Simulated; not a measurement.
The calculation used an electronic-structure code, DFT PBE, scalar-relativistic, plane waves, PAW. All cells share a 420 eV cutoff and Γ-centred k meshes spaced at most about 0.3 Å⁻¹ (about 0.25 or finer for metals, 2π included). No spin polarisation.

All energies are static (0 K, no zero-point motion).

Two forms of Cs3SiPt were relaxed alike.

A.

```
Cs Si Pt
1.0
     6.47905    0.00000    0.00000
     0.00000    6.47905    0.00000
     0.00000    0.00000    6.47905
Cs Si Pt
3 1 1
Cartesian
  0.0000 3.2395 3.2395
  3.2395 3.2395 0.0000
  3.2395 0.0000 3.2395
  0.0000 0.0000 0.0000
  3.2395 3.2395 3.2395
```

B.

```
Cs Si Pt
1.0
     6.44421    0.00000    0.00000
     0.00000    6.44421    0.00000
     0.00000    0.00000    7.50223
Cs Si Pt
3 1 1
Direct
  0.50000 0.50000 0.04225
  0.00000 0.50000 0.46186
  0.50000 0.00000 0.46186
  0.50000 0.50000 0.54406
  0.00000 0.00000 0.25787
```

Question: Which would you expect to be lower, and how large is the difference?

Answer: A is lower, by 86 meV/atom. A has the antiperovskite type, space group Pm-3m (No. 221), 54.4 Å³/atom and no gap on its mesh; B has space group P4mm (No. 99), 62.3 Å³/atom and no gap. Counting Cs or Pt atoms around Si (for each partner element, those within 1.25 times its shortest distance or 1.15 times the sum of covalent radii, where it is the nearest in units of that sum or under 1.3; a plus sign parts groups by distance over the sum of covalent radii; the shortest distance is added where it exceeds 1.18 times the sum of covalent radii), A has Si 12 from 4.6 Å and B has Si 4+2. The denser one is the lower, and pressure would at first widen the difference. Even the lower one lies +0.59 eV/atom against the reference forms of the elements (uncorrected), so neither is stable at this level. In A, Cs has 2 Pt at 3.24 Å, 4 Si at 4.58 Å and 8 Cs at 4.58 Å; Si is surrounded by 12 Cs at 4.58 Å; around Pt lie 6 Cs at 3.24 Å. In B, Cs on a site of symmetry 4mm is surrounded by 2 Si at 3.74–3.76 Å and 4 Cs at 4.50 Å; around Si lie 4 Cs at 3.28 Å and 2 Cs at 3.74–3.76 Å; Pt is surrounded by 4 Cs at 3.57 Å; 1 more site not described. Both come from invented guesses. The lowest form computed isn't among them: it has space group P6/mmm (No. 191), 47.8 Å³/atom and lies 0.57 eV/atom below the best shown.

Spin–orbit coupling, which can matter for Pt, is left out. Cells relaxed within their symmetry can be saddle points. Some structure types and database cells were kept out of the candidates from the start, so a known form may be missing.
